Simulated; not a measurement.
The calculation used DFT PBE, scalar-relativistic, plane waves, PAW. Cutoff 420 eV, Γ-centred meshes of about 0.25 Å⁻¹ or finer for metals and 0.3 Å⁻¹ for insulators (2π included), Gaussian smearing. No spin polarisation.

These relaxed cells of ZrMo₂C₃ both derive from the rock-salt structure, more or less distorted, and differ in how Zr and Mo are arranged on its sites.

Cell 1.

```
Zr Mo C
1.0
     3.14920    0.00000    0.00000
    -1.57460    2.72729    0.00000
     0.00000    0.00000    7.79028
Zr Mo C
1 2 3
Direct
  0.00000 0.00000 0.00000
  0.33333 0.66667 0.33711
  0.66667 0.33333 0.66289
  0.66667 0.33333 0.18128
  0.33333 0.66667 0.81872
  0.00000 0.00000 0.50000
```

Cell 2.

```
Zr Mo C
1.0
    -1.58578    1.58578    6.66618
     1.58578   -1.58578    6.66618
     1.58578    1.58578   -6.66618
Zr Mo C
1 2 3
Cartesian
  0.0000 0.0000 0.0000
  0.0000 0.0000 4.4543
  0.0000 0.0000 8.8781
  0.0000 0.0000 2.2869
  0.0000 0.0000 11.0454
  0.0000 0.0000 6.6662
```

Problem. Which ordering is lower in energy, and by how much?

Solution. Cell 1 (P-3m1) is lower; cell 2 (I4/mmm) lies 50 meV/atom higher. Cell 1, 11.2 Å³/atom, no gap on its mesh: Zr is surrounded by 6 C at 2.30 Å, 6 Zr at 3.15 Å and 6 Mo at 3.19 Å; around Mo lie 6 C at 2.19–2.22 Å, 9 Mo at 3.12–3.15 Å and 3 Zr at 3.19 Å; around C on a site of symmetry 3m lie 3 Mo at 2.19 Å and 3 Zr at 2.30 Å; C on a site of symmetry -3m is surrounded by 6 Mo at 2.22 Å. Cell 2, 11.2 Å³/atom, no gap on its mesh: Zr has 6 C at 2.24–2.29 Å, 8 Mo at 3.15 Å and 4 Zr at 3.17 Å; around Mo lie 6 C at 2.17–2.24 Å and 4 Zr at 3.15 Å; C on a site of symmetry 4mm is surrounded by 5 Mo at 2.17–2.24 Å and 1 Zr at 2.29 Å; C on a site of symmetry 4/mmm has 2 Mo at 2.21 Å and 4 Zr at 2.24 Å. Another cell of the search lies lower still, by 90 meV/atom.

Trial moments fell under 0.15 μB along the way in P-3m1 and I4/mmm; another start might hold them. Cells relaxed within their symmetry can be saddle points. Other orderings may lie lower.

Wall time of the runs with 6 atoms in the input, where recorded: PBE single point (2 runs), 4 to 14 s each; PBE cell relaxation (3 runs), 25 s to 2.1 min each. They ran on one thread of Intel Xeon Gold 6455B (Sapphire Rapids). Launch command: `dft run input.yaml --threads 1 --pin off --max-ram 2560MiB --backend cpu --events-out ev --progress --plain --runs-dir out`. Each time covers all that its run computed. The hosts were shared, and the program was a development build.
